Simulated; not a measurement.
Method: DFT PBE, scalar-relativistic, plane waves, PAW. All cells share a 420 eV cutoff and Γ-centred k meshes spaced at most about 0.3 Å⁻¹ (about 0.25 or finer for metals, 2π included). Spin is collinear in cells that carry moments; the others ran without spin or lost their moments.

These are static total energies at zero pressure.

Question: Order these relaxed structures of ReI4 by energy, lowest first, with the energy over the lowest of them.
A.
(parallel moments up to 0.5 μB)
Space group P-43m (No. 215). a = 6.643 Å, b = 6.643 Å, c = 6.643 Å, α = 90.00°, β = 90.00°, γ = 90.00°
```json
{"atom": "Re", "site": "1a", "symmetry": "-43m", "x": "0.0000", "y": "0.0000", "z": "0.0000"}
{"atom": "I", "site": "4e", "symmetry": ".3m", "x": "0.2211", "y": "0.7789", "z": "0.7789"}
```

B.
(parallel moments up to 2.7 μB)
Space group Im-3m (No. 229). a = 7.071 Å, b = 7.071 Å, c = 7.071 Å, α = 90.00°, β = 90.00°, γ = 90.00°
```
atom  site  symmetry       x       y       z
  Re    2a      m-3m  0.0000  0.0000  0.0000
   I    8c      .-3m  0.2500  0.2500  0.2500
```

C.
(no moments)
Space group Cmmm (No. 65). a = 9.411 Å, b = 9.918 Å, c = 4.047 Å, α = 90.00°, β = 90.00°, γ = 90.00°
```tsv
atom	site	symmetry	x	y	z
Re	2c	mmm	0.5000	0.0000	0.5000
I	4h	2mm	0.7836	0.0000	0.5000
I	4i	m2m	0.5000	0.8157	0.0000
```

Answer: C (0 meV/atom), A (101 meV/atom), B (732 meV/atom). Counting I atoms around Re (those within 1.25 times the shortest such distance or 1.15 times the sum of covalent radii): C has Re 6; A has Re 4; B has Re 8. All come from invented guesses. The lowest form computed isn't among them: it has space group Cmmm (No. 65), 42.9 Å³/atom and lies 55 meV/atom below the best shown. Even the lowest of the cells shown lies +0.16 eV/atom against the elements.

Weakly bound directions are ill-defined at this level, which has no dispersion term (Cmmm, P-43m), and this can change margins and order among such cells. These runs have no spin–orbit coupling, which can matter for I and Re. In Cmmm an odd number of electrons in the primitive cell allows no gap without spin; a larger cell or a magnetic state could open one. The magnetic state reached may not be the lowest. Cells relaxed within their symmetry can be saddle points. Some structure types and database cells were kept out of the candidates from the start, so a known form may be missing.
